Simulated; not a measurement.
SnS in the rocksalt structure: a relaxation of cell and atoms in a PAW code (HSE06). It starts from the r2SCAN relaxation's end cell.

```yaml
crystal:
  lattice:
    - [0.0, 2.9035646081, 2.9035646081]
    - [2.9035646081, 0.0, 2.9035646081]
    - [2.9035646081, 2.9035646081, 0.0]
  atoms:
    - { symbol: Sn, position: [0.0, 0.0, 0.0] }
    - { symbol: S, position: [0.5, 0.5, 0.5] }
kpoints:
  mp_grid: { grid: [6, 6, 6] }
hamiltonian:
  xc: hse06
scf:
  occupations: { method: fermi_dirac, width: 0.02 }
relax:
  f_tol: 0.005
  cell: {}
output:
  write_density: true
  write_potential: true
  elf: true
  volumetric_format: npy
```

Some lines of the output have been replaced by numbered gaps.
```
Pseudopotential: Sn, paw, valence charge 14, recommended cutoff 420 eV (normal)
Pseudopotential: S, paw, valence charge 6, recommended cutoff 420 eV (normal)
Functional definition: HSE06
Crystal: 2 atoms, lattice volume = 48.958 Å³
[1]
Bands: 14, of which v1, the nominal top of the filled ones, is band 10 counted from 1 (9 counted from 0)
[2]
Exchange kernel: α = 0.2500, screened, ω = 0.2079 Å⁻¹, Wigner–Seitz truncation, v(0) = 1046.7307 eV·Å³, q-mesh 6×6×6
preconditioner: auto → none  [insulator: Δε(μ)=0.443 eV  σ=0.020 eV  ℏωp=16.8 eV]
relax step 1: F+E_penalty+E_count = -6931.58751810 eV  P = -0.446 GPa  Ω = 48.958 Å³
--- Relaxed structure (3 steps of the walk, 3 accepted, 1 SCFs on fresh bases) ---
[3]
```

Question: Give the withheld lines. They hold the relaxed structure, the symmetry found, cutoff and plane waves at Γ.

Answer:
```
[1]
Basis set: ecut = 420 eV, 941 PW (Γ)
[2]
Symmetry: 48 space group operations
Space group: Fm-3m (ITA 225)
[3]
  F+E_penalty+E_count = -6931.58804848 eV
  cell:  # Å, volume = 48.5847 Å³
    - [0.000000, 2.896164, 2.896164]
    - [2.896164, 0.000000, 2.896164]
    - [2.896164, 2.896164, 0.000000]
  atoms:
    - { symbol: Sn, position: [0.000000, 0.000000, 0.000000] }
    - { symbol: S, position: [0.500000, 0.500000, 0.500000] }
```
Only the leading digits can be foreseen; the rest is this run's record.

Run as `dft run input.yaml --threads 2 --pin off --max-ram 2211MiB --backend cpu --events-out ev --progress --plain --runs-dir out`. It took 59 s on 2 threads of Arm Neoverse V2, on a shared host, load about 0.3 per core; peak host memory 1.3 GiB.

These are computed values for a spin-unpolarised cell that may be hypothetical; none is a measurement.

The runs are scalar-relativistic, without spin-orbit coupling.

The meshes of the hybrids are coarse, so their gaps aren't converged to the digits shown.
